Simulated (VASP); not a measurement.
# VN in VASP: relaxation of the atoms with PBE+D3(BJ)

Aim: the relaxation of the atoms of VN with PBE+D3(BJ).

All numbers are computed with VASP 6.6.1; they aren't measurements. Logs are shortened: lines on timing, memory, paths and dates and some standing lists are left out, and cuts for length are marked.

## 1. Starting point

The cell holds a slab with vacuum, 8 atoms: a = 2.886 Å, b = 2.886 Å, c = 25.888 Å, α = 90.00°, β = 90.00°, γ = 90.00°.

The cell was built by a generator and needn't be a form met in nature.

## 2. Relaxation of the atoms, PBE+D3(BJ)

INCAR

```
SYSTEM = VN
  PREC = Accurate
  ENCUT = 520
  EDIFF = 1E-7
  ISMEAR = 1
  SIGMA = 0.1
  LREAL = .False.
  LASPH = .True.
  NELM = 120
  ALGO = Normal
  ISIF = 2
  LWAVE = .False.
  LCHARG = .False.
  LDIPOL = .True.
  IDIPOL = 3
  DIPOL = 0.5 0.5 0.500
  GGA = PE
  IVDW = 12
  IBRION = 2
  NSW = 90
  EDIFFG = -0.02
  KPAR = 2
```

KPOINTS

```
regular mesh
0
Gamma
  11 11 1
  0 0 0
```

POSCAR

```
VN
1.0
    2.8857310900      0.0000000000      0.0000000000
    0.0000000000      2.8857310900      0.0000000000
    0.0000000000      0.0000000000     25.8881743900
V N
4 4
Selective dynamics
Direct
    0.0000000000      0.0000000000      0.3817691800  F F F
    0.5000000000      0.5000000000      0.4605897300  T T T
    0.0000000000      0.0000000000      0.5394102700  T T T
    0.5000000000      0.5000000000      0.6182308200  T T T
    0.5000000000      0.5000000000      0.3817691800  F F F
    0.0000000000      0.0000000000      0.4605897300  T T T
    0.5000000000      0.5000000000      0.5394102700  T T T
    0.0000000000      0.0000000000      0.6182308200  T T T
```

Potentials or basis: VASP PAW PBE potentials, release 64 (V_sv, N).

Started as:

```console
$ cat potpaw_PBE.64/V_sv/POTCAR potpaw_PBE.64/N/POTCAR > POTCAR
$ mpirun -np 2 vasp_std > vasp.out
```

OUTCAR:

```text
SYSTEM = VN
   PREC = Accurate
   ENCUT = 520
   EDIFF = 1E-7
   ISMEAR = 1
   LREAL = .False.
   LASPH = .True.
   NELM = 120
   ISIF = 2
   GGA = PE
   IVDW = 12
   IBRION = 2
   NSW = 90
   EDIFFG = -0.02
 IVDW          = 12

 ion  position               nearest neighbor table
   1  0.000  0.000  0.382-   5 2.04   5 2.04   5 2.04   5 2.04   6 2.04   2 2.89   2 2.89   2 2.89
                             2 2.89
   2  0.500  0.500  0.461-   7 2.04   6 2.04   6 2.04   6 2.04   6 2.04   5 2.04   3 2.89   3 2.89
                             3 2.89   3 2.89   1 2.89   1 2.89   1 2.89   1 2.89
   3  0.000  0.000  0.539-   6 2.04   7 2.04   7 2.04   7 2.04   7 2.04   8 2.04   2 2.89   2 2.89
                             2 2.89   2 2.89   4 2.89   4 2.89   4 2.89   4 2.89
   4  0.500  0.500  0.618-   8 2.04   8 2.04   8 2.04   8 2.04   7 2.04   3 2.89   3 2.89   3 2.89
                             3 2.89
   5  0.500  0.500  0.382-   1 2.04   1 2.04   1 2.04   1 2.04   2 2.04
   6  0.000  0.000  0.461-   3 2.04   2 2.04   2 2.04   2 2.04   2 2.04   1 2.04
   7  0.500  0.500  0.539-   2 2.04   3 2.04   3 2.04   3 2.04   3 2.04   4 2.04
   8  0.000  0.000  0.618-   4 2.04   4 2.04   4 2.04   4 2.04   3 2.04

  LATTYP: Found a simple tetragonal cell.
 ALAT       =     2.8857310900
 C/A-ratio  =     8.9710973000

  Lattice vectors:

 A1 = (   2.8857310900,   0.0000000000,   0.0000000000)
 A2 = (   0.0000000000,   2.8857310900,   0.0000000000)
 A3 = (   0.0000000000,   0.0000000000,  25.8881743900)

Analysis of symmetry for initial positions (statically):
=====================================================================
 Subroutine PRICEL returns:
 Original cell was already a primitive cell.

 Routine SETGRP: Setting up the symmetry group for a
 simple tetragonal supercell.

 Subroutine GETGRP returns: Found 16 space group operations
 (whereof  8 operations were pure point group operations)
 out of a pool of 16 trial point group operations.

The static configuration has the point symmetry C_4v.
 The point group associated with its full space group is D_4h.

Analysis of symmetry for dynamics (positions and initial velocities):
=====================================================================
 Subroutine PRICEL returns:
 Original cell was already a primitive cell.

 Routine SETGRP: Setting up the symmetry group for a
 simple tetragonal supercell.

 Subroutine GETGRP returns: Found 16 space group operations
 (whereof  8 operations were pure point group operations)
 out of a pool of 16 trial point group operations.

The dynamic configuration has the point symmetry C_4v.
 The point group associated with its full space group is D_4h.

Analysis of constrained symmetry for selective dynamics:
=====================================================================
 Subroutine PRICEL returns:
 Original cell was already a primitive cell.

 Routine SETGRP: Setting up the symmetry group for a
 simple tetragonal supercell.

 Subroutine GETGRP returns: Found  8 space group operations
 (whereof  8 operations were pure point group operations)
 out of a pool of 16 trial point group operations.

The constrained configuration has the point symmetry C_4v.

 Subroutine INISYM returns: Found  8 space group operations
 (whereof  8 operations are pure point group operations),
 and found     1 'primitive' translations

----------------------------------------------------------------------------------------

                                     Primitive cell

  volume of cell :     215.5823

  direct lattice vectors                    reciprocal lattice vectors
     2.885731090  0.000000000  0.000000000     0.346532636  0.000000000  0.000000000
     0.000000000  2.885731090  0.000000000     0.000000000  0.346532636  0.000000000
     0.000000000  0.000000000 25.888174390     0.000000000  0.000000000  0.038627676

  length of vectors
[... 70 lines left out ...]
  0.454545  0.363636  0.000000      8.000000
  0.454545  0.454545  0.000000      4.000000
   k-points           NKPTS =     21   k-points in BZ     NKDIM =     21   number of bands    NBANDS=     43
   number of dos      NEDOS =    301   number of ions     NIONS =      8
   total plane-waves  NPLWV = 112896
   dimension x,y,z NGX =    24 NGY =   24 NGZ =  196
   dimension x,y,z NGXF=    48 NGYF=   48 NGZF=  392
   ions per type =               4   4
   NGX,Y,Z   is equivalent  to a cutoff of  13.83, 13.83, 12.59 a.u.
   NGXF,Y,Z  is equivalent  to a cutoff of  27.65, 27.65, 25.17 a.u.
 SYSTEM =  VN
   PREC   = accura    normal or accurate (medium, high low for compatibility)
   ISTART =      0    job   : 0-new  1-cont  2-samecut
   ICHARG =      2    charge: 1-file 2-atom 10-const
   ISPIN  =      1    spin polarized calculation?
   LNONCOLLINEAR =      F non collinear calculations
   LSORBIT =      F    spin-orbit coupling
   LASPH  =      T    aspherical Exc in radial PAW
   ENCUT  =  520.0 eV  38.22 Ry    6.18 a.u.   5.37  5.37 48.13*2*pi/ulx,y,z
   NELM   =    120;   NELMIN=  2; NELMDL= -5     # of ELM steps
   EDIFF  = 0.1E-06   stopping-criterion for ELM
   LREAL  =      F    real-space projection
   EDIFFG = -.2E-01   stopping-criterion for IOM
   NSW    =     90    number of steps for IOM
   IBRION =      2    ionic relax: 0-MD 1-quasi-New 2-CG
   NFREE  =      1    steps in history (QN), initial steepest desc. (CG)
   ISIF   =      2    stress and relaxation
   ISYM   =      2    0-nonsym 1-usesym 2-fastsym
   POTIM  = 0.5000    time-step for ionic-motion
   TEBEG  =    0.0;   TEEND  =   0.0 temperature during run
   PSTRESS=    0.0 pullay stress
   NELECT =      72.0000    total number of electrons
   NUPDOWN=      -1.0000    fix difference up-down
   EMIN   =  10.00;   EMAX   =-10.00  energy-range for DOS
   EFERMI =   0.00;   METHOD = LEGACY
   ISMEAR =     1;   SIGMA  =   0.10  broadening in eV -4-tet -1-fermi 0-gaus
   EFERMI_NEDOS =   21; number of points for ismear=-14 and -15
   IALGO  =     38    algorithm
   IMIX   =      4    mixing-type and parameters
     AMIX     =   0.40;   BMIX     =  1.00
     AMIX_MAG =   1.60;   BMIX_MAG =  1.00
  volume/ion in A,a.u.               =      26.95       181.85
  Fermi-wavevector in a.u.,A,eV,Ry     =   1.135833  2.146414 17.553113  1.290117
  Thomas-Fermi vector in A             =   2.272538
   LORBIT       =      0    0 simple, 1 ext, 2 COOP (PROOUT), +10 PAW based schemes
   GGA     = PE    functional components
   LHFCALC =     F    Hartree Fock is set to
   AEXX    =    0.0000 exact exchange contribution
   IVDW    =    12    specifies the selected vdW correction
   LEPSILON=     F    determine dielectric tensor
   LRPA    =     F    only Hartree local field effects (RPA)
 conjugate gradient relaxation of ions
 non-spin polarized calculation
 Methfessel and Paxton  Order N= 1 SIGMA  =   0.10
  energy-cutoff  :      520.00
  volume of cell :      215.58
 maximum number of plane-waves:      5869
 NGX is ok and might be reduce to    24
   NGX = 11   NGY = 11   NGZ = 97

--------------------------------------- Ionic step        1  -------------------------------------------

 number of electron      71.9999983 magnetization

 Free energy of the ion-electron system (eV)
  ---------------------------------------------------
  ext. energy  EPLUGINS =         0.00000000
  ---------------------------------------------------
  free energy    TOTEN  =       -75.95206023 eV

  energy without entropy =      -75.95608418  energy(sigma->0) =      -75.95340155

------------------------ aborting loop because EDIFF is reached ----------------------------------------

 Edisp (eV)   -2.77025

 E8    (eV) :    -1.1843
[... 39 lines left out ...]
 number of electron      71.9999989 magnetization

------------------------ aborting loop because EDIFF is reached ----------------------------------------

 vacuum level on the upper side and lower side of the slab       (xc-potential included)        -0.002        -0.188

 Edisp (eV)   -2.77910

 E8    (eV) :    -1.1895

  FORCE on cell =-STRESS in cart. coord.  units (eV):
  Direction    XX          YY          ZZ          XY          YZ          ZX
  --------------------------------------------------------------------------------------
  -------------------------------------------------------------------------------------
  Total      -5.33844    -5.33844    -0.08138     0.00000     0.00000     0.00000
  in kB     -39.67450   -39.67450    -0.60482     0.00000     0.00000     0.00000
  external pressure =      -26.65 kB  Pullay stress =        0.00 kB
[... 69 lines left out ...]
  FREE ENERGIE OF THE ION-ELECTRON SYSTEM (eV)
  ---------------------------------------------------
  free  energy   TOTEN  =       -79.0448411576 eV

  energy  without entropy=      -79.0443619676  energy(sigma->0) =      -79.04468143

 dipolmoment           0.000000      0.000000     -0.005457 electrons x Angstroem

[... ionic steps 4 to 11 ...]

--------------------------------------- Ionic step       12  -------------------------------------------

 number of electron      71.9999990 magnetization

------------------------ aborting loop because EDIFF is reached ----------------------------------------
[... 87 lines left out ...]
--------------------------------------- Ionic step       14  -------------------------------------------

 number of electron      71.9999990 magnetization

 dipolmoment           0.000000      0.000000      0.018492 electrons x Angstroem

 Free energy of the ion-electron system (eV)
  ---------------------------------------------------
  ext. energy  EPLUGINS =         0.00000000
  ---------------------------------------------------
  free energy    TOTEN  =       -76.30933882 eV

  energy without entropy =      -76.30746508  energy(sigma->0) =      -76.30871424

 E-fermi :   1.3954     XC(G=0):  -5.0973

 val. band max:        1.3887902432   @ k =   0.2727   0.1818   0.0000
 cond. band min:       1.4017349512   @ k =   0.2727   0.0000   0.0000
 fundamental gap:      0.0129447080
 Fermi energy:         1.3954303619

 k-point     1 :       0.0000    0.0000    0.0000
  band No.  band energies     occupation
      1     -63.9074      2.00000
      2     -63.8672      2.00000
      3     -63.8234      2.00000
      4     -63.7650      2.00000
      5     -37.8988      2.00000
      6     -37.7895      2.00000
[... 955 lines left out ...]
     42       2.7713     -0.00000
     43       2.7953     -0.00000

------------------------ aborting loop because EDIFF is reached ----------------------------------------

 vacuum level on the upper side and lower side of the slab       (xc-potential included)         0.084        -0.299

 Edisp (eV)   -2.77963

 E8    (eV) :    -1.1899

  FORCE on cell =-STRESS in cart. coord.  units (eV):
  Direction    XX          YY          ZZ          XY          YZ          ZX
  --------------------------------------------------------------------------------------
  -------------------------------------------------------------------------------------
  Total      -5.64769    -5.64769    -0.11116     0.00000     0.00000     0.00000
  in kB     -41.97287   -41.97287    -0.82612     0.00000     0.00000     0.00000
  external pressure =      -28.26 kB  Pullay stress =        0.00 kB
[... 23 lines left out ...]
  FREE ENERGIE OF THE ION-ELECTRON SYSTEM (eV)
  ---------------------------------------------------
  free  energy   TOTEN  =       -79.0889675945 eV

  energy  without entropy=      -79.0870938565  energy(sigma->0) =      -79.08834302

 reached required accuracy - stopping structural energy minimisation

 vacuum level on the upper side and lower side of the slab         5.120         4.727
```

Run time: 18 min. Hardware: 2 MPI ranks of Intel Xeon Platinum 8375C at 2.90GHz (Ice Lake), shared host; peak memory 0.43 GiB.

What came out:

```yaml
Free_energy: -79.0890 eV
Energy_gained_by_relaxing: 45.8 meV/atom
Ionic_steps: 14
Band_gap_on_the_k_mesh: none (metal or under the smearing width)
Dispersion_energy_per_atom: -0.347 eV
```

The path:
```csv
step,energy change (eV),largest force (eV/Å),pressure (GPa)
1,0.0000,2.5006,-3.18
2,-0.3225,2.0331,-2.67
3,-0.3225,2.0323,-2.66
4,-0.3587,1.9765,-2.90
5,-0.3646,1.9333,-3.03
6,-0.3660,1.9530,-2.98
7,-0.3662,1.9626,-2.96
8,-0.3663,1.9643,-2.96
9,-0.3663,1.9639,-2.96
10,-0.3664,1.9583,-2.94
11,-0.3666,1.9423,-2.87
12,-0.3664,1.9250,-2.73
13,-0.3666,1.9330,-2.83
14,-0.3667,1.9235,-2.83
```

Final structure:
```
V N
1.0
     2.88573    0.00000    0.00000
     0.00000    2.88573    0.00000
     0.00000    0.00000   25.88817
V N
4 4
Cartesian
  0.0000 0.0000 9.8833
  1.4429 1.4429 11.8625
  2.8857 0.0000 13.9919
  1.4429 1.4429 15.8566
  1.4429 1.4429 9.8833
  0.0000 0.0000 11.8572
  1.4429 1.4429 13.9514
  0.0000 0.0000 16.1191
```

Caveat: the run has no spin polarisation. With open d or f shells a metallic result of PBE can be an artefact of self-interaction; +U or a hybrid may open a gap.
